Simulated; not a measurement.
# What settings do to one calculation: (110) superlattice of 1 and 1 atomic planes of zincblende ZnSe and BeTe, in-plane a of ZnSe, 4 atoms

unnamed code (PAW, plane waves), atoms fixed. The base input:

```yaml
crystal:
  lattice:
    - [2.816686, -2.816686, 0.000000]
    - [0.000000, 0.000000, 5.633373]
    - [-2.804152, -2.804152, 0.000000]
  atoms:
    - { symbol: Zn, position: [0.986035, 0.997543, 0.957753] }
    - { symbol: Te, position: [0.008625, 0.242743, 0.532240] }
    - { symbol: Be, position: [0.467955, 0.482664, 0.501252] }
    - { symbol: Se, position: [0.498917, 0.761456, 0.000454] }
kpoints:
  mp_grid: { grid: [4, 3, 4] }
hamiltonian:
  xc: pbesol
scf:
  occupations: { method: fermi_dirac, width: 0.01 }
output:
  forces: true
  eigenvalues: true
  stress: true
  populations: true
  write_density: true
  write_potential: true
  elf: true
  volumetric_format: npy
```

Command:

```sh
dft run in.yaml --threads 8 --pin off --max-ram 13300MiB --runs-dir r --events-out ev --progress --plain
```

It converged in 8 iterations and 1.9 s of wall time on 8 threads of an EPYC 7R43 processor, on a host shared with other runs; peak host memory 0.56 GiB; largest force component 3.58 eV/Å, pressure 5.68 GPa. The cutoff was the default, 420 eV. The base isn't a converged reference: it has few k points, and its atoms are unrelaxed. Each run below changes the keys shown and caps the iterations.

```csv
run,changed,ending,iterations,free energy less the base (meV per atom),rms change of forces (eV/Å),change of pressure (GPa),"wall time (s, shared host)"
1,"ecutrho_ratio 3, max_iter 100",converged,8,-0.1,0.000,0.00,1.4 CPU
2,"ecutwfc 550 eV, max_iter 60",converged,8,-1.0,0.001,0.00,2.4 CPU
3,"accuracy high, ecutwfc 350 eV, max_iter 90, total_charge 6",converged,20,other zero,1.522,10.04,2.7 CPU
4,"width 1.0 eV, initial_magnetization 1, max_iter 50",converged,17,-287.0,0.245,2.24,6.3 CPU
5,"accuracy high, max_iter 100",converged,11,0.0,0.000,0.00,2.3 CPU
6,"accuracy low, dr2_threshold 1e-05, ecutwfc 300 eV, max_iter 60",converged,6,53.7,0.023,0.12,1 CPU
```

«Other zero»: another functional, charge or dispersion term moves the zero of energy, so the difference says nothing of accuracy.

Q: Which changes leave the result alone, and which of the same physical model moves the forces most?

A: The forces move by under 0.002 eV/Å in runs 1, 2, 5. Run 4 (width 1.0 eV, initial_magnetization 1, max_iter 50) moves them most among the runs with the same functional, charge and dispersion term, by 0.245 eV/Å.
